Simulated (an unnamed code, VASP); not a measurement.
# Cross-check of AlGaP2 (generalised stacking fault on (111) (glide set) of a GaP-AlP solid solution) between VASP and the unnamed code, part 2 of 3

One calculation is typed for both programs; each brings its own data sets. How far apart do they land? Of the first pair: The cell is taken from a series of runs on this material, whose earlier steps may have relaxed, scaled, displaced or heated it; both programs get it as it stands.

VASP 6.6.1 and the unnamed code.

So far. Step 3 (VASP: single point, PBE, pair 1): The run ends at a pressure of 2.43 GPa, with forces up to 1.8 eV/Å.

### 4. Side by side

Known differences besides the potentials themselves: the cutoff is 420 eV in the unnamed code and 400 eV in VASP (PREC = Accurate, projectors in real space). Total energies have different zeros and are not compared.

The two programs side by side:

| quantity | unnamed code | VASP | difference |
| --- | --- | --- | --- |
| gap on the k mesh (eV) | 0.491 | 0.493 | -0.002 |

Forces on 10 of the 72 atoms, those with the largest forces and the largest differences (eV/Å; atoms numbered as in POSCAR):

| atom | unnamed code x, y, z | VASP x, y, z |
| --- | --- | --- |
| Al1 | -1.492, 0.295, 0.147 | -1.487, 0.294, 0.144 |
| Al3 | -1.490, -0.159, -0.006 | -1.485, -0.158, -0.009 |
| Al4 | -1.624, -0.122, 0.130 | -1.619, -0.122, 0.127 |
| P34 | 1.442, -0.248, -0.176 | 1.437, -0.249, -0.166 |
| P46 | 1.626, -0.187, -0.058 | 1.621, -0.190, -0.054 |
| P53 | 1.711, 0.312, -0.350 | 1.707, 0.313, -0.339 |
| P54 | 1.522, 0.125, -0.456 | 1.517, 0.125, -0.449 |
| Ga56 | -1.342, -0.085, 0.293 | -1.336, -0.085, 0.280 |
| Ga64 | -1.292, 0.052, 0.016 | -1.286, 0.051, 0.004 |
| Ga65 | -1.329, -0.045, 0.091 | -1.324, -0.042, 0.080 |

The forces differ by 3.1 meV/Å r.m.s., which is 0.8 % of the r.m.s. force of 0.384 eV/Å (both taken over all components). A gap on the mesh is an upper bound, since the band edges may lie between its points.

### 5. The unnamed code: relaxation, PBE

The two programs are compared at the cell with which this relaxation starts, whose forces are those of its first step.

The structure compared here is the start of the unnamed-code relaxation; VASP solves that cell, so the two are compared at the walk's first step.

Input file input.yaml:

```yaml
crystal:
  lattice:
    - [6.68331, 0.0, 0.0]
    - [0.0, 11.57583, 0.0]
    - [0.55692, 0.0, 19.10326]
  atoms:
    - { symbol: Al, position: [0.4981, 0.16469, 0.0197] }
    - { symbol: P, position: [0.49127, 0.16679, 0.14378] }
    - { symbol: Ga, position: [0.81649, 0.16707, 0.18567] }
    - { symbol: P, position: [0.81024, 0.16841, 0.30947] }
    - { symbol: Ga, position: [0.99928, 0.00086, 0.0202] }
    - { symbol: P, position: [0.984, 0.99994, 0.14529] }
    - { symbol: Al, position: [0.31877, 0.00026, 0.18533] }
    - { symbol: P, position: [0.30674, 0.99992, 0.30897] }
    - { symbol: Ga, position: [0.63588, 0.00057, 0.35109] }
    - { symbol: P, position: [0.62711, 0.99819, 0.47508] }
    - { symbol: Al, position: [0.4975, 0.50025, 0.01993] }
    - { symbol: P, position: [0.48782, 0.50019, 0.14412] }
    - { symbol: Ga, position: [0.81607, 0.49929, 0.18554] }
    - { symbol: P, position: [0.80763, 0.49907, 0.30821] }
    - { symbol: Al, position: [0.99958, 0.33292, 0.0212] }
    - { symbol: P, position: [0.98661, 0.3325, 0.14419] }
    - { symbol: Ga, position: [0.31751, 0.33346, 0.18511] }
    - { symbol: P, position: [0.30819, 0.33304, 0.30974] }
    - { symbol: Al, position: [0.63731, 0.33354, 0.34983] }
    - { symbol: P, position: [0.63003, 0.33383, 0.47335] }
    - { symbol: Ga, position: [0.1383, 0.16518, 0.34972] }
    - { symbol: P, position: [0.12727, 0.16589, 0.47316] }
    - { symbol: Ga, position: [0.4548, 0.16698, 0.51505] }
    - { symbol: P, position: [0.44572, 0.16713, 0.63881] }
    - { symbol: Al, position: [0.77826, 0.16577, 0.67972] }
    - { symbol: P, position: [0.76451, 0.16812, 0.80432] }
    - { symbol: Ga, position: [0.95707, 0.99898, 0.51551] }
    - { symbol: P, position: [0.94539, 0.00038, 0.63795] }
    - { symbol: Al, position: [0.27711, 0.99979, 0.68001] }
    - { symbol: P, position: [0.26632, 0.99964, 0.80309] }
    - { symbol: Ga, position: [0.5975, 0.00029, 0.84556] }
    - { symbol: P, position: [0.58644, 0.99913, 0.9693] }
    - { symbol: Ga, position: [0.49809, 0.83227, 0.02075] }
    - { symbol: P, position: [0.48784, 0.83227, 0.14452] }
    - { symbol: Al, position: [0.8191, 0.834, 0.18553] }
    - { symbol: P, position: [0.80681, 0.83366, 0.3098] }
    - { symbol: Ga, position: [0.9983, 0.66708, 0.0211] }
    - { symbol: P, position: [0.98841, 0.66769, 0.14438] }
    - { symbol: Al, position: [0.31534, 0.66656, 0.18487] }
    - { symbol: P, position: [0.30851, 0.66552, 0.30996] }
    - { symbol: Al, position: [0.64173, 0.66677, 0.35088] }
    - { symbol: P, position: [0.6275, 0.66695, 0.47434] }
    - { symbol: Ga, position: [0.13913, 0.4993, 0.34953] }
    - { symbol: P, position: [0.12757, 0.49988, 0.47545] }
    - { symbol: Al, position: [0.45586, 0.49997, 0.51595] }
    - { symbol: P, position: [0.44674, 0.50024, 0.63909] }
    - { symbol: Al, position: [0.77615, 0.49908, 0.68094] }
    - { symbol: P, position: [0.76547, 0.50033, 0.80384] }
    - { symbol: Al, position: [0.95702, 0.33394, 0.51502] }
    - { symbol: P, position: [0.94763, 0.3328, 0.63998] }
    - { symbol: Al, position: [0.277, 0.33503, 0.67968] }
    - { symbol: P, position: [0.2679, 0.33295, 0.80581] }
    - { symbol: Ga, position: [0.59525, 0.3315, 0.84581] }
    - { symbol: P, position: [0.58895, 0.33201, 0.96894] }
    - { symbol: Al, position: [0.09475, 0.16751, 0.84539] }
    - { symbol: P, position: [0.08513, 0.16751, 0.96848] }
    - { symbol: Al, position: [0.1344, 0.83139, 0.35079] }
    - { symbol: P, position: [0.12686, 0.83433, 0.47359] }
    - { symbol: Al, position: [0.45487, 0.83207, 0.51549] }
    - { symbol: P, position: [0.44514, 0.83381, 0.63928] }
    - { symbol: Ga, position: [0.77473, 0.83262, 0.68084] }
    - { symbol: P, position: [0.76435, 0.83534, 0.80375] }
    - { symbol: Ga, position: [0.95425, 0.66741, 0.51579] }
    - { symbol: P, position: [0.94752, 0.66631, 0.6391] }
    - { symbol: Ga, position: [0.27823, 0.66597, 0.67865] }
    - { symbol: P, position: [0.26436, 0.66618, 0.8038] }
    - { symbol: Ga, position: [0.59704, 0.66634, 0.84504] }
    - { symbol: P, position: [0.58682, 0.66693, 0.96825] }
    - { symbol: Ga, position: [0.09749, 0.50025, 0.84606] }
    - { symbol: P, position: [0.08499, 0.49922, 0.97104] }
    - { symbol: Al, position: [0.09915, 0.83486, 0.84413] }
    - { symbol: P, position: [0.08552, 0.83301, 0.96964] }
kpoints:
  mp_grid: { grid: [2, 1, 1] }
hamiltonian:
  xc: pbe
scf:
  occupations: { method: gaussian, width: 0.05 }
output:
  forces: true
relax:
  f_tol: 0.05
  max_steps: 120
```

Run with:

```console
> dft run input.yaml --threads 4 --pin off --max-ram 15872MiB --backend cpu --events-out ev --progress --plain --runs-dir out
```

Numbers of over 12 decimals in the logs are rounded to 6 here.

Output:

```text
[...]
Crystal: 72 atoms, lattice volume = 1477.921 Å³
Basis set: ecut = 420 eV, 28917 PW (Γ), exchange–correlation on 90×160×256 points (8 copies of the dense FFT grid, shifted against one another)
Bands: 306, of which v1, the nominal top of the filled ones, is band 234 counted from 1 (233 counted from 0)
Symmetry: 1 space group operations
[...]
k-points: 2
[...]
- { symbol: Al, position: [0.457731, 0.832922, 0.515933] }
[...]
- { symbol: Ga, position: [0.957527, 0.666946, 0.516007] }
[...]
- { symbol: Ga, position: [0.290113, 0.666577, 0.682882] }
    - { symbol: P, position: [0.292085, 0.666679, 0.807333] }
    - { symbol: Ga, position: [0.623899, 0.666563, 0.849399] }
    - { symbol: P, position: [0.625945, 0.666371, 0.973921] }
    - { symbol: Ga, position: [0.123627, 0.499900, 0.849383] }
    - { symbol: P, position: [0.126852, 0.499913, 0.973794] }
    - { symbol: Al, position: [0.124230, 0.833433, 0.849300] }
    - { symbol: P, position: [0.126759, 0.833199, 0.973502] }
```

Elapsed: 83 s, on 4 threads of Arm Neoverse V1, shared host; peak memory 4.5 GiB.

### 6. VASP: single point, PBE, start cell, pair 2

The same cell, functional, mesh and smearing now go to VASP, with its own data sets.

Input file INCAR:

```
SYSTEM = AlGaP2
PREC = Accurate
ENCUT = 400
EDIFF = 1E-06
NELM = 120
ISMEAR = 0
SIGMA = 0.05
LREAL = Auto
ALGO = Normal
GGA = PE
NBANDS = 288
LORBIT = 11
LWAVE = .FALSE.
LCHARG = .FALSE.
ISIF = 2
LASPH = .TRUE.
GGA_COMPAT = .FALSE.
EFERMI = MIDGAP
KPAR = 2
```

Input file POSCAR:

```
AlGaP2
1.0
    6.6833100000      0.0000000000      0.0000000000
    0.0000000000     11.5758300000      0.0000000000
    0.5569200000      0.0000000000     19.1032600000
Al P Ga
18 36 18
Direct
    0.4980959545      0.1646879749      0.0196982086
    0.3187771068      0.0002591607      0.1853296244
    0.4974932182      0.5002492262      0.0199285358
    0.9995784991      0.3329178124      0.0212005700
    0.6373148164      0.3335397980      0.3498303431
    0.7782594854      0.1657678110      0.6797216810
    0.2771065623      0.9997900798      0.6800095900
    0.8190964423      0.8339963527      0.1855285433
    0.3153441593      0.6665612747      0.1848689700
    0.6417308949      0.6667686032      0.3508825195
    0.4558606309      0.4999727881      0.5159485868
    0.7761528544      0.4990830031      0.6809413681
    0.9570218834      0.3339371777      0.5150220434
    0.2769993796      0.3350256526      0.6796798033
    0.0947562729      0.1675128263      0.8453897398
    0.1344003170      0.8313874685      0.3507882948
    0.4548665946      0.8320699250      0.5154879324
    0.0991556784      0.8348602217      0.8441281750
    0.4912722995      0.1667871764      0.1437817420
    0.8102346825      0.1684112500      0.3094707395
    0.9840012601      0.9999369376      0.1452893381
    0.3067386409      0.9999196602      0.3089682075
    0.6271170676      0.9981919223      0.4750812165
    0.4878175001      0.5001887554      0.1441219980
    0.8076315697      0.4990657257      0.3082091748
    0.9866065883      0.3325031553      0.1441900492
    0.3081857455      0.3330387540      0.3097377097
    0.6300295419      0.3338335135      0.4733485279
    0.1272704228      0.1658887527      0.4731600784
    0.4457271292      0.1671327240      0.6388124331
    0.7645102650      0.1681175346      0.8043182158
    0.9453868826      0.0003801023      0.6379487061
    0.2663267450      0.9996432221      0.8030880593
    0.5864425188      0.9991335395      0.9693005278
    0.4878441989      0.8322686149      0.1445198359
    0.8068106808      0.8336594439      0.3098005262
    0.9884163276      0.6676929430      0.1443784987
    0.3085115656      0.6655159932      0.3099575675
    0.6274932247      0.6669500157      0.4743378879
    0.1275735671      0.4998777625      0.4754476461
    0.4467364327      0.5002405875      0.6390898726
    0.7654626813      0.5003269744      0.8038418574
    0.9476266199      0.3327968707      0.6399797731
    0.2678954343      0.3329523671      0.8058101078
    0.5889564163      0.3320107500      0.9689393329
    0.0851277068      0.1675128263      0.9684786785
    0.1268605875      0.8343332616      0.4735893245
    0.4451346888      0.8338063016      0.6392783221
    0.7643483347      0.8353439883      0.8037476326
    0.9475203511      0.6663107527      0.6391003420
    0.2643671647      0.6661811723      0.8037999797
    0.5868144869      0.6669327383      0.9682483513
    0.0849892143      0.4992212221      0.9710384510
    0.0855246359      0.8330115422      0.9696407838
    0.8164961269      0.1670722531      0.1856698804
    0.9992727860      0.0008638689      0.0202007406
    0.6358780147      0.0005701535      0.3510919079
    0.8160731154      0.4992903317      0.1855390127
    0.3175086400      0.3334620498      0.1851097666
    0.1383047782      0.1651803802      0.3497204142
    0.4547984976      0.1669772276      0.5150482169
    0.9570710919      0.9989780430      0.5155088713
    0.5975017380      0.0002937154      0.8455624851
    0.4980830899      0.8322686149      0.0207503850
    0.9982999995      0.6670795960      0.0211011105
    0.1391284645      0.4992989704      0.3495319647
    0.5952518020      0.3315010673      0.8458085165
    0.7747247284      0.8326228011      0.6808419087
    0.9542495219      0.6674078662      0.5157915455
    0.2782374364      0.6659738438      0.6786485657
    0.5970366289      0.6663366687      0.8450390143
    0.0974834904      0.5002492262      0.8460597825
```

Input file KPOINTS:

```
Automatic mesh
0
Gamma
2 1 1
0 0 0
```

The projector-augmented-wave data sets are Al, P and Ga_d (PBE family, release 64).

Run with:

```console
> mpirun -np 8 vasp_std
```

Output:

```text
[banner, memory and clock lines left out]
running    8 mpi-ranks, on    1 nodes
[...]
[... a notice as in an earlier step ...]

 LDA part: xc-table for (Slater+PW92), standard interpolation
 POSCAR, INCAR and KPOINTS ok, starting setup
[...]
entering main loop
       N       E                     dE             d eps       ncg     rms          rms(c)
DAV:   1     0.422684425311E+04    0.42268E+04   -0.15131E+05  1152   0.163E+03
DAV:   2     0.505806089229E+03   -0.37210E+04   -0.35979E+04  1320   0.435E+02
DAV:   3    -0.266447801749E+03   -0.77225E+03   -0.70812E+03  1456   0.174E+02
DAV:   4    -0.352040778620E+03   -0.85593E+02   -0.84038E+02  1560   0.512E+01
[...]
DAV:  16    -0.343535999506E+03   -0.12481E-04   -0.10946E-04  1536   0.449E-02    0.589E-03
DAV:  17    -0.343536000719E+03   -0.12127E-05   -0.13482E-05  1304   0.151E-02    0.365E-03
DAV:  18    -0.343536000592E+03    0.12645E-06   -0.18294E-06   880   0.768E-03
   1 F= -.34353600E+03 E0= -.34353600E+03  d E =-.805425E-12
```

From OUTCAR (step 6):

```text
 POSITION                                       TOTAL-FORCE (eV/Angst)
 -----------------------------------------------------------------------------------
      3.33990      1.90640      0.37630        -1.486753      0.295096      0.144902
      2.23370      0.00300      3.54040        -0.056995      0.009938     -0.061191
      3.33600      5.79080      0.38070        -1.484993     -0.157925     -0.009199
      6.69230      3.85380      0.40500        -1.619446     -0.121393      0.126301
      4.45420      3.86100      6.68290         0.053186      0.015106      0.110646
      5.57990      1.91890     12.98490        -0.209067      0.085037      0.166074
      2.23070     11.57340     12.99040        -0.180709      0.110422     -0.036540
      5.57760      9.65420      3.54420        -0.144740     -0.125835      0.114613
      2.21050      7.71600      3.53160         0.212645     -0.054873      0.245348
      4.48430      7.71840      6.70300        -0.194396     -0.124386     -0.034930
      3.33400      5.78760      9.85630         0.187390     -0.025119     -0.112851
      5.56650      5.77730     13.00820         0.066835      0.096017     -0.058563
      6.68290      3.86560      9.83860         0.096397     -0.184113      0.181138
      2.22980      3.87820     12.98410         0.015819     -0.199963      0.412121
[...]
-----------------------------------------------------------------------------------
    total drift:                                0.000620     -0.007030      0.001219

  FREE ENERGIE OF THE ION-ELECTRON SYSTEM (eV)
  ---------------------------------------------------
  free  energy   TOTEN  =      -343.5360005921 eV

  energy  without entropy=     -343.5360005921  energy(sigma->0) =     -343.53600059
```

The run ends at a pressure of 2.43 GPa, with forces up to 1.8 eV/Å.

### 7. Differences

Forces on 10 of the 72 atoms, those with the largest forces and the largest differences (eV/Å; atoms numbered as in POSCAR):

| atom | unnamed code x, y, z | VASP x, y, z |
| --- | --- | --- |
| Al1 | -1.492, 0.295, 0.147 | -1.487, 0.295, 0.145 |
| Al3 | -1.490, -0.159, -0.005 | -1.485, -0.158, -0.009 |
| Al4 | -1.624, -0.122, 0.130 | -1.619, -0.121, 0.126 |
| P34 | 1.442, -0.248, -0.176 | 1.437, -0.251, -0.166 |
| P46 | 1.626, -0.187, -0.058 | 1.621, -0.190, -0.053 |
| P53 | 1.711, 0.312, -0.350 | 1.706, 0.313, -0.339 |
| P54 | 1.522, 0.125, -0.456 | 1.517, 0.125, -0.449 |
| Ga56 | -1.342, -0.085, 0.293 | -1.336, -0.086, 0.280 |
| Ga64 | -1.292, 0.052, 0.016 | -1.286, 0.051, 0.003 |
| Ga65 | -1.329, -0.044, 0.091 | -1.324, -0.041, 0.079 |

The forces differ by 3.2 meV/Å r.m.s., which is 0.8 % of the r.m.s. force of 0.384 eV/Å (both taken over all components).

### 8. The unnamed code: single point, PBE, pair 3

With cell and atoms fixed, the geometry can't cause a difference; cores, projectors, grids and the points listed under the comparison can.

The cell is taken from a series of runs on this material, whose earlier steps may have relaxed, scaled, displaced or heated it; both programs get it as it stands.

Input file input.yaml:

```yaml
crystal:
  lattice:
    - [6.68331, 0.0, 0.0]
    - [0.0, 11.57583, 0.0]
    - [0.55692, 0.0, 19.10326]
  atoms:
    - { symbol: Al, position: [0.45769, 0.16683, 0.01585] }
    - { symbol: P, position: [0.46032, 0.16669, 0.14014] }
    - { symbol: Ga, position: [0.79149, 0.16666, 0.1826] }
    - { symbol: P, position: [0.7929, 0.16655, 0.30708] }
    - { symbol: Ga, position: [0.95755, 0.9999, 0.01591] }
    - { symbol: P, position: [0.96085, 0.99995, 0.14029] }
    - { symbol: Al, position: [0.29213, 0.00029, 0.18237] }
    - { symbol: P, position: [0.29331, 0.99989, 0.30671] }
    - { symbol: Ga, position: [0.62419, 6.0e-05, 0.34943] }
    - { symbol: P, position: [0.62561, 0.99988, 0.47396] }
    - { symbol: Al, position: [0.45783, 0.49961, 0.01576] }
    - { symbol: P, position: [0.46026, 0.4998, 0.14007] }
    - { symbol: Ga, position: [0.79136, 0.49964, 0.18267] }
    - { symbol: P, position: [0.792, 0.49999, 0.30729] }
    - { symbol: Al, position: [0.95804, 0.33311, 0.01552] }
    - { symbol: P, position: [0.9607, 0.33326, 0.13982] }
    - { symbol: Ga, position: [0.29088, 0.33327, 0.18276] }
    - { symbol: P, position: [0.29397, 0.33317, 0.30705] }
    - { symbol: Al, position: [0.62462, 0.3331, 0.34922] }
    - { symbol: P, position: [0.62667, 0.33309, 0.47354] }
    - { symbol: Ga, position: [0.12418, 0.1663, 0.3493] }
    - { symbol: P, position: [0.12545, 0.16666, 0.47381] }
    - { symbol: Ga, position: [0.4565, 0.16646, 0.51611] }
    - { symbol: P, position: [0.45859, 0.1666, 0.64077] }
    - { symbol: Al, position: [0.79021, 0.16646, 0.68232] }
    - { symbol: P, position: [0.79412, 0.16641, 0.80654] }
    - { symbol: Ga, position: [0.95711, 0.99969, 0.51592] }
    - { symbol: P, position: [0.95952, 0.99987, 0.64052] }
    - { symbol: Al, position: [0.29074, 0.99966, 0.68258] }
    - { symbol: P, position: [0.29224, 0.9999, 0.80701] }
    - { symbol: Ga, position: [0.62411, 0.99989, 0.84949] }
    - { symbol: P, position: [0.62583, 1.0e-05, 0.974] }
    - { symbol: Ga, position: [0.45746, 0.83311, 0.01617] }
    - { symbol: P, position: [0.46004, 0.83322, 0.14075] }
    - { symbol: Al, position: [0.79183, 0.83339, 0.18226] }
    - { symbol: P, position: [0.79407, 0.83336, 0.30668] }
    - { symbol: Ga, position: [0.95746, 0.66665, 0.01602] }
    - { symbol: P, position: [0.96063, 0.66652, 0.14045] }
    - { symbol: Al, position: [0.29191, 0.66619, 0.18238] }
    - { symbol: P, position: [0.2941, 0.66637, 0.30669] }
    - { symbol: Al, position: [0.62489, 0.66694, 0.3491] }
    - { symbol: P, position: [0.62588, 0.66658, 0.47353] }
    - { symbol: Ga, position: [0.12389, 0.4999, 0.34925] }
    - { symbol: P, position: [0.12669, 0.49997, 0.47381] }
    - { symbol: Al, position: [0.45797, 0.49998, 0.51568] }
    - { symbol: P, position: [0.45981, 0.49998, 0.64005] }
    - { symbol: Al, position: [0.79048, 0.49989, 0.68235] }
    - { symbol: P, position: [0.79324, 0.50004, 0.80655] }
    - { symbol: Al, position: [0.95737, 0.33343, 0.51586] }
    - { symbol: P, position: [0.95935, 0.33317, 0.64038] }
    - { symbol: Al, position: [0.29075, 0.33363, 0.68255] }
    - { symbol: P, position: [0.29273, 0.33317, 0.8069] }
    - { symbol: Ga, position: [0.6243, 0.33325, 0.84907] }
    - { symbol: P, position: [0.6265, 0.33317, 0.97371] }
    - { symbol: Al, position: [0.12437, 0.1665, 0.84918] }
    - { symbol: P, position: [0.12729, 0.16663, 0.97337] }
    - { symbol: Al, position: [0.12501, 0.83309, 0.34884] }
    - { symbol: P, position: [0.12781, 0.83329, 0.4731] }
    - { symbol: Al, position: [0.45773, 0.83292, 0.51593] }
    - { symbol: P, position: [0.45907, 0.83322, 0.64023] }
    - { symbol: Ga, position: [0.78976, 0.83324, 0.68276] }
    - { symbol: P, position: [0.79347, 0.83328, 0.8071] }
    - { symbol: Ga, position: [0.95753, 0.66695, 0.51601] }
    - { symbol: P, position: [0.95889, 0.66665, 0.64061] }
    - { symbol: Ga, position: [0.29011, 0.66658, 0.68288] }
    - { symbol: P, position: [0.29208, 0.66668, 0.80733] }
    - { symbol: Ga, position: [0.6239, 0.66656, 0.8494] }
    - { symbol: P, position: [0.62595, 0.66637, 0.97392] }
    - { symbol: Ga, position: [0.12363, 0.4999, 0.84938] }
    - { symbol: P, position: [0.12685, 0.49991, 0.97379] }
    - { symbol: Al, position: [0.12423, 0.83343, 0.8493] }
    - { symbol: P, position: [0.12676, 0.8332, 0.9735] }
kpoints:
  mp_grid: { grid: [2, 1, 1] }
hamiltonian:
  xc: pbe
scf:
  occupations: { method: gaussian, width: 0.05 }
output:
  forces: true
  stress: true
  populations: true
  dos:
    method: { smearing: { sigma: 0.15 } }
    de: 0.1
    projected: { site_lists: { Al: [Al], Ga: [Ga], P: [P] } }
  eigenvalues: true
  write_density: true
  write_potential: true
  volumetric_format: npy
```

Run with:

```console
> dft run input.yaml --threads 4 --pin off --max-ram 15872MiB --backend cpu --events-out ev --progress --plain --runs-dir out
```

Output:

```text
[...]
Crystal: 72 atoms, lattice volume = 1477.921 Å³
Basis set: ecut = 420 eV, 28917 PW (Γ), exchange–correlation on 90×160×256 points (8 copies of the dense FFT grid, shifted against one another)
Bands: 306, of which v1, the nominal top of the filled ones, is band 234 counted from 1 (233 counted from 0)
Symmetry: 1 space group operations
[...]
k-points: 2
[...]
--- Löwdin populations: 72 sites ---
  site symbol       q [e]
     0     Al      2.5968
     1      P      5.1806
     2     Ga     12.9332
     3      P      5.0929
     4     Ga     12.9331
     5      P      5.1795
     6     Al      2.5983
     7      P      5.1794
[...]
68     Ga     12.9333
    69      P      5.1799
    70     Al      2.6006
    71      P      5.0932
  spilling = 0.004244 (of n_electrons = 468.000000)
[key lines of the parts left out:]
SCF converged after 9 iterations
Free energy (F): -105008.804170 eV
Fermi energy:    6.723994 eV
P = ⅓ Tr σ = 1.5870 GPa (15.870 kbar)
```

It took 59 s on 4 threads of Arm Neoverse V1, shared host; peak memory 4.5 GiB.

[end of part 2 of 3]

[Lines on the potential files, build, host, timing and source positions are cut from VASP's logs without a mark.]

[Logs are printed without paths, hosts, clocks, repeated set-up lines and the standing remarks that a program may print on its own settings, such as how far it seeks lower states.]

[Hosts, paths, dates, database ids (printed as entryN), source tags and the programs' standing remarks are cut or masked in the printed files.]

[VASP runs that did not converge can be left out without a line of their own.]
